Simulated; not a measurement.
An ordered 8-atom cell of Zn₄S₃O on the zincblende lattice (P-43m), relaxed with r2SCAN: space group P-43m (No. 215), cubic; conventional cell a = 5.178 Å, 17.35 Å³ an atom. O is surrounded by 4 Zn at 2.04 Å; Zn is surrounded by 1 O at 2.04 Å and 3 S at 2.32 Å; S is surrounded by 4 Zn at 2.32 Å. The primitive cell holds 8 atoms in 138.82 Å³. Simulation only: spin-unpolarised, and no claim that this is the phase found in nature.

Computed values: HSE06 (4×4×4) gives a least gap of 2.29 eV, direct. In PBE's bands the lowest conduction level rises by 0.083 eV from Γ to the point 0.0607 1/Å along Γ–X; the direct gap at Γ is 1.10 eV. r2SCAN's ε∞ is 5.39.

Problem. At what wavelength does absorption set in by HSE06, excitons left aside?

Solution. λ = 1239.84 eV nm/E: 541 nm for the least gap. The direct edge lies in the visible range.

Problem. Estimate the electron mass at Γ from the rise of PBE's conduction level.

Solution. A parabola gives m*/mₑ = (ħ²/2mₑ) k²/ΔE = 3.810 × 0.0607²/0.083 = 0.169. The band flattens away from Γ; with E(1 + E/E_g) = ħ²k²/2m* the mass at the edge is 0.169/(1 + 0.083/1.10) = 0.157 (1/E_g is only a rough value for the bending). It is PBE's mass, and a gap that is too small makes it too light.

Problem. What refractive index and reflectivity at normal incidence follow, below the gap and above the phonons?

Solution. n = √5.39 = 2.322; R = ((n − 1)/(n + 1))² = (1.322/3.322)² = 15.8 % a face.

The meshes of the hybrids are coarse, so their gaps aren't converged to the digits shown.

For a response run the program warns that the ground state's bands aren't all converged, so ε∞ carries an extra error.

Cost: 5 timed runs behind this (inputs of 8 atoms) took 11 to 36 s of wall time each (median 25 s), on 2 threads of AMD EPYC 7R13 (Zen 3), plus one NVIDIA H100 GPU for 2 of the runs. For example: PBE band structure, 11 s on 2 threads; r2SCAN relaxation, 20 s on 2 threads; PBE relaxation, 31 s on 2 threads; HSE06 single point, 36 s on one NVIDIA H100 GPU, with 2 threads. This isn't a like-for-like benchmark. The hosts were shared, and the program was a development build.
